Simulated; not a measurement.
Input and steps of a relaxation of cell and atoms on SnGeSe₂ on the sites of GaCuS2 (No. 122) (PBEsol). The starting cell was estimated from covalent radii.

```yaml
crystal:
  lattice:
    - [-2.98482786, 2.98482786, 5.90907463]
    - [2.98482786, -2.98482786, 5.90907463]
    - [2.98482786, 2.98482786, -5.90907463]
  atoms:
    - { symbol: Sn, position: [0.5, 0.5, 0.0] }
    - { symbol: Sn, position: [0.25, 0.75, 0.5] }
    - { symbol: Ge, position: [0.75, 0.25, 0.5] }
    - { symbol: Ge, position: [0.0, 0.0, 0.0] }
    - { symbol: Se, position: [0.875, 0.87518395, 0.50018395] }
    - { symbol: Se, position: [0.12481605, 0.625, 0.99981605] }
    - { symbol: Se, position: [0.375, 0.37481605, 0.49981605] }
    - { symbol: Se, position: [0.62518395, 0.125, 0.00018395] }
kpoints:
  mp_grid: { grid: [6, 6, 6] }
hamiltonian:
  xc: pbesol
scf:
  occupations: { method: fermi_dirac, width: 0.03 }
relax:
  f_tol: 0.01
  cell: {}
  max_steps: 120
output:
  write_density: true
  write_potential: true
  elf: true
  volumetric_format: npy
```

Of the 21 recorded frames of the trajectory, 18 are shown, each with positions in Å and forces in eV/Å. The last, and any step after a large change of cell, is solved on a basis re-selected at its cell; pressure is positive in compression.

Step 1: energy 0.0 meV/atom from step 1, largest force component 0.993 eV/Å, pressure +12.81 GPa
```xyz
8
Lattice="-2.9848 2.9848 5.9091 2.9848 -2.9848 5.9091 2.9848 2.9848 -5.9091" Properties=species:S:1:pos:R:3:forces:R:3 pbc="T T T"
Sn    0.0000    0.0000    5.9091    0.0000    0.0000    0.0000
Sn    2.9848    0.0000    2.9545    0.0000    0.0000    0.0000
Ge    0.0000    2.9848    2.9545    0.0000    0.0000    0.0000
Ge    0.0000    0.0000    0.0000    0.0000    0.0000    0.0000
Se    1.4935    1.4924    7.3863    0.9929    0.0000    0.0000
Se    4.4772    1.4913   -1.4773    0.0000   -0.9929    0.0000
Se    1.4913    1.4924    1.4773   -0.9929    0.0000    0.0000
Se   -1.4924    1.4935    4.4318    0.0000    0.9929    0.0000
```

Step 2: energy -227.6 meV/atom from step 1, largest force component 0.437 eV/Å, pressure +3.90 GPa
```xyz
8
Lattice="-3.1303 3.1303 6.1889 3.1303 -3.1303 6.1889 3.1303 3.1303 -6.1889" Properties=species:S:1:pos:R:3:forces:R:3 pbc="T T T"
Sn    0.0000    0.0000    6.1889    0.0000    0.0000    0.0000
Sn    3.1303    0.0000    3.0945    0.0000    0.0000    0.0000
Ge    0.0000    3.1303    3.0945    0.0000    0.0000    0.0000
Ge    0.0000    0.0000    0.0000    0.0000    0.0000    0.0000
Se    1.6578    1.5652    7.7361    0.4373    0.0000    0.0000
Se    4.6955    1.4726   -1.5472    0.0000   -0.4373    0.0000
Se    1.4726    1.5652    1.5472   -0.4373    0.0000    0.0000
Se   -1.5652    1.6578    4.6417    0.0000    0.4373    0.0000
```

Step 3: energy -267.9 meV/atom from step 1, largest force component 0.086 eV/Å, pressure +0.70 GPa
```xyz
8
Lattice="-3.2189 3.2189 6.2810 3.2189 -3.2189 6.2810 3.2189 3.2189 -6.2810" Properties=species:S:1:pos:R:3:forces:R:3 pbc="T T T"
Sn    0.0000    0.0000    6.2810    0.0000    0.0000    0.0000
Sn    3.2189    0.0000    3.1405    0.0000    0.0000    0.0000
Ge    0.0000    3.2189    3.1405    0.0000    0.0000    0.0000
Ge    0.0000    0.0000    0.0000    0.0000    0.0000    0.0000
Se    1.7754    1.6094    7.8512    0.0856    0.0000    0.0000
Se    4.8283    1.4435   -1.5702    0.0000   -0.0856    0.0000
Se    1.4435    1.6094    1.5702   -0.0856    0.0000    0.0000
Se   -1.6094    1.7754    4.7107    0.0000    0.0856    0.0000
```

Step 4: energy -269.6 meV/atom from step 1, largest force component 0.007 eV/Å, pressure +0.03 GPa
```xyz
8
Lattice="-3.2443 3.2443 6.2840 3.2443 -3.2443 6.2840 3.2443 3.2443 -6.2840" Properties=species:S:1:pos:R:3:forces:R:3 pbc="T T T"
Sn    0.0000    0.0000    6.2840    0.0000    0.0000    0.0000
Sn    3.2443    0.0000    3.1420    0.0000    0.0000    0.0000
Ge    0.0000    3.2443    3.1420    0.0000    0.0000    0.0000
Ge    0.0000    0.0000    0.0000    0.0000    0.0000    0.0000
Se    1.8068    1.6222    7.8550    0.0070    0.0000    0.0000
Se    4.8665    1.4375   -1.5710    0.0000   -0.0070    0.0000
Se    1.4375    1.6222    1.5710   -0.0070    0.0000    0.0000
Se   -1.6222    1.8068    4.7130    0.0000    0.0070    0.0000
```

Step 5: energy -269.7 meV/atom from step 1, largest force component 0.001 eV/Å, pressure -0.05 GPa
```xyz
8
Lattice="-3.2522 3.2522 6.2631 3.2522 -3.2522 6.2631 3.2522 3.2522 -6.2631" Properties=species:S:1:pos:R:3:forces:R:3 pbc="T T T"
Sn    0.0000    0.0000    6.2631    0.0000    0.0000    0.0000
Sn    3.2522    0.0000    3.1315    0.0000    0.0000    0.0000
Ge    0.0000    3.2522    3.1315    0.0000    0.0000    0.0000
Ge    0.0000    0.0000    0.0000    0.0000    0.0000    0.0000
Se    1.8130    1.6261    7.8288   -0.0013    0.0000    0.0000
Se    4.8783    1.4392   -1.5658    0.0000    0.0013    0.0000
Se    1.4392    1.6261    1.5658    0.0013    0.0000    0.0000
Se   -1.6261    1.8130    4.6973    0.0000   -0.0013    0.0000
```

Step 6: energy -271.3 meV/atom from step 1, largest force component 0.091 eV/Å, pressure -0.75 GPa
```xyz
8
Lattice="-3.3390 3.3390 5.9821 3.3390 -3.3390 5.9821 3.3390 3.3390 -5.9821" Properties=species:S:1:pos:R:3:forces:R:3 pbc="T T T"
Sn    0.0000    0.0000    5.9821    0.0000    0.0000    0.0000
Sn    3.3390    0.0000    2.9911    0.0000    0.0000    0.0000
Ge    0.0000    3.3390    2.9911    0.0000    0.0000    0.0000
Ge    0.0000    0.0000    0.0000    0.0000    0.0000    0.0000
Se    1.8732    1.6695    7.4777   -0.0910    0.0000    0.0000
Se    5.0085    1.4658   -1.4955    0.0000    0.0910    0.0000
Se    1.4658    1.6695    1.4955    0.0910    0.0000    0.0000
Se   -1.6695    1.8732    4.4866    0.0000   -0.0910    0.0000
```

Question: How does the relaxation go on, and where does it end?

Answer: The middle of the trajectory is left out here.
Step 7: energy -274.1 meV/atom from step 1, largest force component 0.122 eV/Å, pressure -1.32 GPa
```xyz
8
Lattice="-3.4112 3.4112 5.6937 3.4112 -3.4112 5.6937 3.4112 3.4112 -5.6937" Properties=species:S:1:pos:R:3:forces:R:3 pbc="T T T"
Sn    0.0000    0.0000    5.6937    0.0000    0.0000    0.0000
Sn    3.4112    0.0000    2.8469    0.0000    0.0000    0.0000
Ge    0.0000    3.4112    2.8469    0.0000    0.0000    0.0000
Ge    0.0000    0.0000    0.0000    0.0000    0.0000    0.0000
Se    1.9120    1.7056    7.1172   -0.1221    0.0000    0.0000
Se    5.1168    1.4992   -1.4234    0.0000    0.1221    0.0000
Se    1.4992    1.7056    1.4234    0.1221    0.0000    0.0000
Se   -1.7056    1.9120    4.2703    0.0000   -0.1221    0.0000
```

Step 8: energy -282.1 meV/atom from step 1, largest force component 0.092 eV/Å, pressure -1.37 GPa
```xyz
8
Lattice="-3.4559 3.4559 5.4060 3.4559 -3.4559 5.4060 3.4559 3.4559 -5.4060" Properties=species:S:1:pos:R:3:forces:R:3 pbc="T T T"
Sn    0.0000    0.0000    5.4060    0.0000    0.0000    0.0000
Sn    3.4559    0.0000    2.7030    0.0000    0.0000    0.0000
Ge    0.0000    3.4559    2.7030    0.0000    0.0000    0.0000
Ge    0.0000    0.0000    0.0000    0.0000    0.0000    0.0000
Se    1.9218    1.7280    6.7574   -0.0920    0.0000    0.0000
Se    5.1839    1.5341   -1.3515    0.0000    0.0920    0.0000
Se    1.5341    1.7280    1.3515    0.0920    0.0000    0.0000
Se   -1.7280    1.9218    4.0545    0.0000   -0.0920    0.0000
```

Step 9: energy -291.0 meV/atom from step 1, largest force component 0.063 eV/Å, pressure -1.42 GPa
```xyz
8
Lattice="-3.4960 3.4960 5.1227 3.4960 -3.4960 5.1227 3.4960 3.4960 -5.1227" Properties=species:S:1:pos:R:3:forces:R:3 pbc="T T T"
Sn    0.0000    0.0000    5.1227    0.0000    0.0000    0.0000
Sn    3.4960    0.0000    2.5614    0.0000    0.0000    0.0000
Ge    0.0000    3.4960    2.5614    0.0000    0.0000    0.0000
Ge    0.0000    0.0000    0.0000    0.0000    0.0000    0.0000
Se    1.9315    1.7480    6.4034   -0.0631    0.0000    0.0000
Se    5.2440    1.5645   -1.2807    0.0000    0.0631    0.0000
Se    1.5645    1.7480    1.2807    0.0631    0.0000    0.0000
Se   -1.7480    1.9315    3.8421    0.0000   -0.0631    0.0000
```

Step 13: energy -339.6 meV/atom from step 1, largest force component 0.026 eV/Å, pressure -1.83 GPa
```xyz
8
Lattice="-3.6292 3.6292 3.9730 3.6292 -3.6292 3.9730 3.6292 3.6292 -3.9730" Properties=species:S:1:pos:R:3:forces:R:3 pbc="T T T"
Sn    0.0000    0.0000    3.9730    0.0000    0.0000    0.0000
Sn    3.6292    0.0000    1.9865    0.0000    0.0000    0.0000
Ge    0.0000    3.6292    1.9865    0.0000    0.0000    0.0000
Ge    0.0000    0.0000    0.0000    0.0000    0.0000    0.0000
Se    1.9776    1.8146    4.9663   -0.0259    0.0000    0.0000
Se    5.4439    1.6517   -0.9933    0.0000    0.0259    0.0000
Se    1.6517    1.8146    0.9933    0.0259    0.0000    0.0000
Se   -1.8146    1.9776    2.9798    0.0000   -0.0259    0.0000
```

Step 14: energy -342.5 meV/atom from step 1, largest force component 0.033 eV/Å, pressure +1.79 GPa
```xyz
8
Lattice="-3.5910 3.5910 3.6888 3.5910 -3.5910 3.6888 3.5910 3.5910 -3.6888" Properties=species:S:1:pos:R:3:forces:R:3 pbc="T T T"
Sn    0.0000    0.0000    3.6888    0.0000    0.0000    0.0000
Sn    3.5910    0.0000    1.8444    0.0000    0.0000    0.0000
Ge    0.0000    3.5910    1.8444    0.0000    0.0000    0.0000
Ge    0.0000    0.0000    0.0000    0.0000    0.0000    0.0000
Se    1.9502    1.7955    4.6109   -0.0334    0.0000    0.0000
Se    5.3864    1.6408   -0.9222    0.0000    0.0334    0.0000
Se    1.6408    1.7955    0.9222    0.0334    0.0000    0.0000
Se   -1.7955    1.9502    2.7666    0.0000   -0.0334    0.0000
```

Step 15: energy -346.6 meV/atom from step 1, largest force component 0.032 eV/Å, pressure +0.22 GPa
```xyz
8
Lattice="-3.6038 3.6038 3.8069 3.6038 -3.6038 3.8069 3.6038 3.6038 -3.8069" Properties=species:S:1:pos:R:3:forces:R:3 pbc="T T T"
Sn    0.0000    0.0000    3.8069    0.0000    0.0000    0.0000
Sn    3.6038    0.0000    1.9035    0.0000    0.0000    0.0000
Ge    0.0000    3.6038    1.9035    0.0000    0.0000    0.0000
Ge    0.0000    0.0000    0.0000    0.0000    0.0000    0.0000
Se    1.9468    1.8019    4.7587    0.0317    0.0000    0.0000
Se    5.4057    1.6569   -0.9517    0.0000   -0.0317    0.0000
Se    1.6569    1.8019    0.9517   -0.0317    0.0000    0.0000
Se   -1.8019    1.9468    2.8552    0.0000    0.0317    0.0000
```

Step 16 (rejected): energy -312.6 meV/atom from step 1, largest force component 0.163 eV/Å, pressure -3.08 GPa
```xyz
8
Lattice="-3.7119 3.7119 3.5120 3.7119 -3.7119 3.5120 3.7119 3.7119 -3.5120" Properties=species:S:1:pos:R:3:forces:R:3 pbc="T T T"
Sn    0.0000    0.0000    3.5120    0.0000    0.0000    0.0000
Sn    3.7119    0.0000    1.7560    0.0000    0.0000    0.0000
Ge    0.0000    3.7119    1.7560    0.0000    0.0000    0.0000
Ge    0.0000    0.0000    0.0000    0.0000    0.0000    0.0000
Se    1.9942    1.8560    4.3900    0.1625    0.0000    0.0000
Se    5.5679    1.7177   -0.8780    0.0000   -0.1625    0.0000
Se    1.7177    1.8560    0.8780   -0.1625    0.0000    0.0000
Se   -1.8560    1.9942    2.6340    0.0000    0.1625    0.0000
```

Step 17: energy -346.7 meV/atom from step 1, largest force component 0.001 eV/Å, pressure -0.01 GPa
```xyz
8
Lattice="-3.6095 3.6095 3.8019 3.6095 -3.6095 3.8019 3.6095 3.6095 -3.8019" Properties=species:S:1:pos:R:3:forces:R:3 pbc="T T T"
Sn    0.0000    0.0000    3.8019    0.0000    0.0000    0.0000
Sn    3.6095    0.0000    1.9009    0.0000    0.0000    0.0000
Ge    0.0000    3.6095    1.9009    0.0000    0.0000    0.0000
Ge    0.0000    0.0000    0.0000    0.0000    0.0000    0.0000
Se    1.9562    1.8047    4.7524    0.0015    0.0000    0.0000
Se    5.4142    1.6532   -0.9505    0.0000   -0.0015    0.0000
Se    1.6532    1.8047    0.9505   -0.0015    0.0000    0.0000
Se   -1.8047    1.9562    2.8514    0.0000    0.0015    0.0000
```

Step 18: energy -369.3 meV/atom from step 1, largest force component 0.002 eV/Å, pressure +1.38 GPa
```xyz
8
Lattice="-3.6095 3.6095 3.8019 3.6095 -3.6095 3.8019 3.6095 3.6095 -3.8019" Properties=species:S:1:pos:R:3:forces:R:3 pbc="T T T"
Sn    0.0000    0.0000    3.8019    0.0000    0.0000    0.0000
Sn    3.6095    0.0000    1.9009    0.0000    0.0000    0.0000
Ge    0.0000    3.6095    1.9009    0.0000    0.0000    0.0000
Ge    0.0000    0.0000    0.0000    0.0000    0.0000    0.0000
Se    1.9562    1.8047    4.7524   -0.0024    0.0000    0.0000
Se    5.4142    1.6532   -0.9505    0.0000    0.0024    0.0000
Se    1.6532    1.8047    0.9505    0.0024    0.0000    0.0000
Se   -1.8047    1.9562    2.8514    0.0000   -0.0024    0.0000
```

Step 19: energy -373.1 meV/atom from step 1, largest force component 0.007 eV/Å, pressure +0.26 GPa
```xyz
8
Lattice="-3.6450 3.6450 3.7632 3.6450 -3.6450 3.7632 3.6450 3.6450 -3.7632" Properties=species:S:1:pos:R:3:forces:R:3 pbc="T T T"
Sn    0.0000    0.0000    3.7632    0.0000    0.0000    0.0000
Sn    3.6450    0.0000    1.8816    0.0000    0.0000    0.0000
Ge    0.0000    3.6450    1.8816    0.0000    0.0000    0.0000
Ge    0.0000    0.0000    0.0000    0.0000    0.0000    0.0000
Se    1.9773    1.8225    4.7040    0.0065    0.0000    0.0000
Se    5.4675    1.6677   -0.9408    0.0000   -0.0065    0.0000
Se    1.6677    1.8225    0.9408   -0.0065    0.0000    0.0000
Se   -1.8225    1.9773    2.8224    0.0000    0.0065    0.0000
```

Step 20: energy -373.3 meV/atom from step 1, largest force component 0.001 eV/Å, pressure 0.00 GPa
```xyz
8
Lattice="-3.6552 3.6552 3.7466 3.6552 -3.6552 3.7466 3.6552 3.6552 -3.7466" Properties=species:S:1:pos:R:3:forces:R:3 pbc="T T T"
Sn    0.0000    0.0000    3.7466    0.0000    0.0000    0.0000
Sn    3.6552    0.0000    1.8733    0.0000    0.0000    0.0000
Ge    0.0000    3.6552    1.8733    0.0000    0.0000    0.0000
Ge    0.0000    0.0000    0.0000    0.0000    0.0000    0.0000
Se    1.9853    1.8276    4.6833    0.0009    0.0000    0.0000
Se    5.4827    1.6698   -0.9367    0.0000   -0.0009    0.0000
Se    1.6698    1.8276    0.9367   -0.0009    0.0000    0.0000
Se   -1.8276    1.9853    2.8100    0.0000    0.0009    0.0000
```

Step 21: energy -373.3 meV/atom from step 1, largest force component 0.001 eV/Å, pressure 0.00 GPa
```xyz
8
Lattice="-3.6552 3.6552 3.7466 3.6552 -3.6552 3.7466 3.6552 3.6552 -3.7466" Properties=species:S:1:pos:R:3:forces:R:3 pbc="T T T"
Sn    0.0000    0.0000    3.7466    0.0000    0.0000    0.0000
Sn    3.6552    0.0000    1.8733    0.0000    0.0000    0.0000
Ge    0.0000    3.6552    1.8733    0.0000    0.0000    0.0000
Ge    0.0000    0.0000    0.0000    0.0000    0.0000    0.0000
Se    1.9853    1.8276    4.6833    0.0008    0.0000    0.0000
Se    5.4827    1.6698   -0.9367    0.0000   -0.0008    0.0000
Se    1.6698    1.8276    0.9367   -0.0008    0.0000    0.0000
Se   -1.8276    1.9853    2.8100    0.0000    0.0008    0.0000
```

In 19 steps the volume changed by -4.9 %; between the first SCF and the last, each on a basis chosen for its cell, the energy fell by 373 meV an atom. At the end: space group I-42d (No. 122), tetragonal; a = 7.310 Å, c = 7.493 Å in the conventional setting, 25.03 Å³ an atom. Sn has 4 Se at 2.86 Å; Ge has 4 Se at 2.65 Å; Se has 2 Ge at 2.65 Å and 2 Sn at 2.86 Å.

Command: `dft run input.yaml --threads 4 --pin off --max-ram 4608MiB --backend cpu --events-out ev --progress --plain --runs-dir out`. Wall time 4.1 min on 4 threads of Intel(R) Xeon(R) Platinum 8259CL CPU @ 2.50GHz (Skylake/Cascade Lake), with other jobs on the host; peak host memory 0.94 GiB.

The cell comes from a prototype generator: it can be a known phase or a hypothetical one. Spin polarisation is off.

Overlapping bands make a metal at that level, for which these meshes are coarse; small forces, stresses and energy differences are uncertain.
